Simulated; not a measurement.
# Na3P: the band gap up the ladder of functionals

The task here is to estimate one member of a computed series from the others.

Program: an electronic-structure code. PAW datasets, plane waves. (Calculated; spin-unpolarised; the phase may be known or hypothetical.)

### Starting point

The cell was relaxed beforehand with r2SCAN.

The symmetry is Fm-3m (No. 225, cubic); conventional cell a = 6.916 Å, 20.68 Å³ an atom. Around Na lie 4 Na at 2.99 Å and 4 P at 2.99 Å; around Na lie 8 Na at 2.99 Å; around P lie 8 Na at 2.99 Å.

Coordinates:

Space group Fm-3m (No. 225). a = 6.916 Å, b = 6.916 Å, c = 6.916 Å, α = 90.00°, β = 90.00°, γ = 90.00°
```
atom  site  symmetry       x       y       z
  Na    8c      -43m  0.2500  0.7500  0.7500
  Na    4b      m-3m  0.5000  0.0000  0.0000
   P    4a      m-3m  0.0000  0.0000  0.0000
```

The first run:

input.yaml reads:

```yaml
crystal:
  lattice:
    - [0.0, 3.4581219181, 3.4581219181]
    - [3.4581219181, 0.0, 3.4581219181]
    - [3.4581219181, 3.4581219181, 0.0]
  atoms:
    - { symbol: Na, position: [0.25, 0.25, 0.25] }
    - { symbol: Na, position: [0.75, 0.75, 0.75] }
    - { symbol: Na, position: [0.5, 0.5, 0.5] }
    - { symbol: P, position: [0.0, 0.0, 0.0] }
kpoints:
  mp_grid: { grid: [6, 6, 6] }
  band_path:
    path:
      - [[0.0, 0.0, 0.0], [0.5, -1.003788264159e-34, 0.5], [0.625, 0.25, 0.625]]
      - [[0.375, 0.375, 0.75], [0.0, 0.0, 0.0], [0.5, 0.5, 0.5], [0.5, 0.25, 0.75], [0.5, -1.003788264159e-34, 0.5]]
    npoints: 10
hamiltonian:
  xc: pbe
scf:
  occupations: { method: fermi_dirac, width: 0.02 }
  n_extra_bands: 5
output:
  forces: true
  stress: true
  eigenvalues: true
  write_density: true
  write_potential: true
  elf: true
  volumetric_format: npy
```

The run is started by

```sh
$ dft run input.yaml --threads 2 --pin off --max-ram 2211MiB --backend cpu --events-out ev --progress --plain --runs-dir out
```

Steps of the session up to this table: PBE band path; Single point with r2SCAN; Single point with HSE06; PBE0 at the same geometry; LDA at the same geometry; Quasiparticle levels, G0W0@PBE; DDH-PBE0; Hartree-Fock at the same geometry; r2SCANh at the same geometry.

One table of the session follows, with a row left open; its other results are not shown here.

```
                     level  gap (eV)
                       PBE         ?
                    r2SCAN      1.31
                     HSE06      1.37
                      PBE0      2.00
                       LDA      0.52
G0W0@PBE (246 empty bands)      1.29
G0W0@PBE (612 empty bands)      1.31
                  DDH-PBE0      1.30
              Hartree-Fock      6.83
                   r2SCANh      1.72
```

Q: Estimate the row for PBE from the others.

As computed: gap (eV): 0.69. In the column «gap (eV)» it lies between LDA (0.52) and G0W0@PBE (246 empty bands) (1.29).

Meshes: PBE 6×6×6, r2SCAN 6×6×6, HSE06 4×4×4, PBE0 4×4×4, LDA 6×6×6, DDH-PBE0 4×4×4, Hartree-Fock 4×4×4, r2SCANh 4×4×4

Against G0W0@PBE, PBE is short by 0.62 eV, at 53 % of it, and r2SCAN 100 %. PBE0 lies 0.63 eV above HSE06, which differs from it by screening the long-range exchange. Hartree-Fock lies above G0W0@PBE by 5.5 eV. G0W0 values are finite-basis, finite-mesh values.

Limits of these values: Warnings in the runs' records: stress exchange threshold loose, stress scf threshold loose.

Cost: 10 timed runs behind this (inputs of 4 atoms) needed 2.2 s to 13 min of wall time each (median 58 s), on 2 threads of Arm Neoverse N1. For example: LDA single point, 2.2 s; PBE band structure, 4.2 s; r2SCAN single point, 5.3 s; PBE0 single point, 55 s; HSE06 single point, 56 s; r2SCANh single point, 70 s. Each time covers all that its run computed. The hosts were shared, and the program was a development build.
